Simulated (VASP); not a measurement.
Input of a VASP 6.6.1 run:

File INCAR:

```
SYSTEM = Sc
PREC = Accurate
ENCUT = 520
EDIFF = 1E-6
ISMEAR = 1
SIGMA = 0.1
LREAL = .False.
LASPH = .True.
NELM = 120
ALGO = Normal
ISIF = 3
LWAVE = .False.
LCHARG = .False.
GGA = PE
IBRION = 2
NSW = 90
EDIFFG = -0.01
LATTICE_CONSTRAINTS = .FALSE. .FALSE. .TRUE.
KPAR = 2
```

KPOINTS

```
Automatic mesh
0
Gamma
  16 16 5
  0 0 0
```

Contents of POSCAR:

```
Sc
1.0
    3.3185146300      0.0000000000      0.0000000000
   -1.6592573100      2.8739180000      0.0000000000
    0.0000000000      0.0000000000     15.4965499700
Sc
6
Direct
    0.0000000000      0.0000000000      0.0000000000
    0.3333330000      0.6666670000      0.1666666700
    0.6666670000      0.3333330000      0.3333333300
    0.0000000000      0.0000000000      0.5000000000
    0.3333330000      0.6666670000      0.6666666700
    0.6666670000      0.3333330000      0.8333333300
```

Potentials or basis: VASP PAW PBE potentials, release 64 (Sc_sv).

Command:

```bash
$ cat potpaw_PBE.64/Sc_sv/POTCAR > POTCAR
$ mpirun -np 2 vasp_std > vasp.out
```

**Question.** Predict the space group after relaxing (to 0.05 Å).

**Answer.** R-3m (No. 166).

**Question.** Estimate the band gap on the k mesh.

**Answer.** None (metal or under the smearing width).

Final structure:
```
Sc
1.0
     3.31851    0.00000    0.00000
    -1.65926    2.87392    0.00000
     0.00000    0.00000   15.84774
Sc
6
Direct
  0.00000 0.00000 0.00000
  0.33333 0.66667 0.16667
  0.66667 0.33333 0.33333
  0.00000 0.00000 0.50000
  0.33333 0.66667 0.66667
  0.66667 0.33333 0.83333
```

Timing: the PBE cell relaxation behind this (6 atoms in its input) needed 21 min (wall time) on 2 MPI ranks of AMD EPYC 7R13 (Zen 3). The host was shared with other jobs.
